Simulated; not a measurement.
# Electric field gradients in GeI₂

```
Ge I
1.0
     4.30222    0.00000    0.00000
    -2.15111    3.72584    0.00000
     0.00000    0.00000    7.77126
Ge I
1 2
Cartesian
  0.0000 0.0000 0.0000
  0.0000 2.4839 1.7428
  2.1511 1.2419 6.0285
```

Atom numbers follow the list: Ge1, I2, I3.

The cell was built from the CdI2 type and relaxed in the same program, and has space group P-3m1; it needn't be a known or the stable phase.

Levels of theory: DFT, PBE, all-electron PAW with datasets made for the crystal, scalar-relativistic; DFT, PBE, PAW with the program's default frozen-core files, scalar-relativistic.

For the crystal-made all-electron datasets (AE datasets): a Γ-centred 10×10×6 k mesh, Fermi–Dirac smearing of 0.08 eV, cutoff 140 eV (chosen by the program for this cell), no spin polarisation. PAW takes a cutoff of 420 eV at this cell. The runs share mesh, smearing and spin set-up.

No spin–orbit coupling: at heavy atoms the gradients can be off by tens of per cent for that reason.

Vzz is the principal value of largest size of the traceless field-gradient tensor, in 10²¹ V/m², and η = (Vxx − Vyy)/Vzz with |Vzz| ≥ |Vyy| ≥ |Vxx|.

```csv
site,site symmetry,"Vzz (η), AE datasets","Vzz (η), PAW"
Ge1,-3m.,0.19 (η = 0.00),0.20 (η = 0.00)
I2,3m.,-0.60 (η = 0.00),-0.62 (η = 0.00)
```

Problem. Taking Q(I-127) = -0.696 b, what quadrupole coupling constant follows at I2 from AE datasets?

Solution. Cq = eQVzz/h = 24.180 MHz × -0.696 × (-0.60) = 10.1 MHz.

Timing: of two timed runs behind this (inputs of 3 atoms), the shorter needed 23 s of wall time and the longer 34 s, on one thread (processor not recorded). The program was a development build.
